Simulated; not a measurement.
These are results of DFT PBE, scalar-relativistic, plane waves, PAW, not measurements. Each cell gets a short relaxation within its symmetry: 420 eV, a coarse mesh through Γ, smearing of 0.2 eV, at most 16 steps to 0.08 eV/Å and 0.8 GPa. No spin polarisation. Energies are free energies per atom, good to about 0.1 eV/atom between metallic cells, end volumes are rough, and groups of ends are read at 0.1 Å.

Two unrelaxed guesses for Be₃Te₄:

A.

```xyz
7
Lattice="5.3500 0.0000 0.0000 0.0000 5.3500 0.0000 0.0000 0.0000 5.3500" Properties=species:S:1:pos:R:3 pbc="T T T"
Be    2.6750    0.0000    2.6750
Be    0.0000    2.6750    2.6750
Be    2.6750    2.6750    0.0000
Te    4.0125    1.3375    4.0125
Te    4.0125    4.0125    1.3375
Te    1.3375    4.0125    4.0125
Te    1.3375    1.3375    1.3375
```

B.

```xyz
7
Lattice="5.2826 0.0000 0.0000 -2.6413 4.5749 0.0000 0.0000 0.0000 8.0197" Properties=species:S:1:pos:R:3 pbc="T T T"
Be    2.6413    0.0000    4.0099
Be   -1.3206    2.2874    4.0099
Be    1.3206    2.2874    4.0099
Te    0.0000    3.0499    2.1788
Te    2.6413    1.5250    5.8410
Te    0.0000    0.0000    4.0099
Te    0.0000    0.0000    0.0000
```

Question: Does the order of the two change on relaxation?

Answer: As given, A is lower by 0.53 eV/atom. Relaxed, A is lower by 0.50 eV/atom, so the order holds. A goes from P-43m at 21.9 Å³/atom to P-43m at 24.5 Å³/atom and gains 0.07 eV/atom. B goes from P-3m1 at 27.7 Å³/atom to P-3m1 at 24.2 Å³/atom and gains 0.11 eV/atom. The closest pair in A goes from Be–Te at 2.32 Å to Be–Te at 2.42 Å. The closest pair in B goes from Be–Te at 2.38 Å to Be–Te at 2.44 Å. At the end: counting Te atoms around Be (those within 1.25 times the shortest such distance or 1.15 times the sum of covalent radii; a plus sign parts nearer from farther groups), A has Be 4 and B has Be 2+2.

These runs have no spin–orbit coupling, which can matter for Te.

Of two of the runs behind this (PBE cell relaxation; inputs of 7 atoms), the shorter needed 9.7 s of wall time and the longer 25 s, on one thread of AMD EPYC 7R43 (Zen 3). Launch command: `dft run input.yaml --threads 1 --pin off --max-ram 2560MiB --backend cpu --events-out ev --progress --plain --runs-dir out`. The hosts were shared, so the times are rough. The program was a development build.
